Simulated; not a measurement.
All numbers below come from an electronic-structure code, DFT PBE, scalar-relativistic, plane waves, PAW. All cells share a 420 eV cutoff and Γ-centred k meshes spaced at most about 0.3 Å⁻¹ (about 0.25 or finer for metals, 2π included). No spin polarisation in the final relaxations.

Each of these unrelaxed guesses is relaxed in cell and atoms within its symmetry. A guess keeps its type if space group and coordination stay and the shape of the cell changes little (axis ratios within about 15 %, angles within 6°); the volume may change.

1. LiYP

```cif
data_structure
_symmetry_space_group_name_H-M 'P3m1'
_symmetry_Int_Tables_number 156
_cell_length_a 4.0012
_cell_length_b 4.0012
_cell_length_c 4.1761
_cell_angle_alpha 90.000
_cell_angle_beta 90.000
_cell_angle_gamma 120.000
_cell_volume 57.90
loop_
_atom_site_label
_atom_site_type_symbol
_atom_site_symmetry_multiplicity
_atom_site_Wyckoff_symbol
_atom_site_fract_x
_atom_site_fract_y
_atom_site_fract_z
_atom_site_occupancy
Li1 Li 1 b 0.33333 0.66667 0.93329 1
Y1 Y 1 c 0.66667 0.33333 0.05565 1
P1 P 1 c 0.66667 0.33333 0.53943 1
```

2. Hg2H2O

```cif
data_structure
_symmetry_space_group_name_H-M 'Immm'
_symmetry_Int_Tables_number 71
_cell_length_a 3.7705
_cell_length_b 5.3736
_cell_length_c 8.0417
_cell_angle_alpha 90.000
_cell_angle_beta 90.000
_cell_angle_gamma 90.000
_cell_volume 162.94
loop_
_atom_site_label
_atom_site_type_symbol
_atom_site_symmetry_multiplicity
_atom_site_Wyckoff_symbol
_atom_site_fract_x
_atom_site_fract_y
_atom_site_fract_z
_atom_site_occupancy
Hg1 Hg 4 j 0.00000 0.50000 0.78769 1
H1 H 4 h 0.50000 0.28960 0.00000 1
O1 O 2 a 0.00000 0.00000 0.00000 1
```

3. Te3Pb

```cif
data_structure
_symmetry_space_group_name_H-M 'P6_3/mmc'
_symmetry_Int_Tables_number 194
_cell_length_a 7.1722
_cell_length_b 7.1722
_cell_length_c 5.6278
_cell_angle_alpha 90.000
_cell_angle_beta 90.000
_cell_angle_gamma 120.000
_cell_volume 250.71
loop_
_atom_site_label
_atom_site_type_symbol
_atom_site_symmetry_multiplicity
_atom_site_Wyckoff_symbol
_atom_site_fract_x
_atom_site_fract_y
_atom_site_fract_z
_atom_site_occupancy
Te1 Te 6 h 0.16973 0.33946 0.25000 1
Pb1 Pb 2 d 0.33333 0.66667 0.75000 1
```

Problem. Which keep their type?

Solution. Guess 3 keeps its type.

```
guess  kept  start group  end group  V start (Å³/atom)  V end  b/a and c/a, end over start  nearest neighbours start  nearest neighbours end
    1    no         P3m1      P-6m2               19.3   27.9                            -            Li 3, P 2, Y 2          Li 3, P 5, Y 2
    2    no         Immm       Immm               16.3   14.9                   1.13, 1.57           H 3, Hg 10, O 4          H 1, Hg 2, O 8
    3   yes     P6_3/mmc   P6_3/mmc               31.3   30.8                   1.00, 1.11              Pb 12, Te 12            Pb 12, Te 12
```

Neighbours count within 15 % of an atom's shortest distance; end groups are read at 0.02 Å (0.05 Å in metals).

These runs have no spin–orbit coupling, which can matter for Hg, Pb and Te. A magnetic state wasn't ruled out in cells without spin, among them LiYP P-6m2. Cells relaxed within their symmetry can be saddle points; a later kick test found a lower structure for LiYP P-6m2.

Time and hardware: 3 of the runs behind this (PBE cell relaxation; inputs of 3 to 8 atoms) needed 14 s to 4.5 min of wall time each, on one thread of AMD EPYC 9R05 (Zen 5) or Intel Xeon Platinum 8488C (Sapphire Rapids). Launch command: `dft run input.yaml --threads 1 --pin off --max-ram 2560MiB --backend cpu --events-out ev --progress --plain --runs-dir out`. The hosts were shared, so the times are rough. The program was a development build.
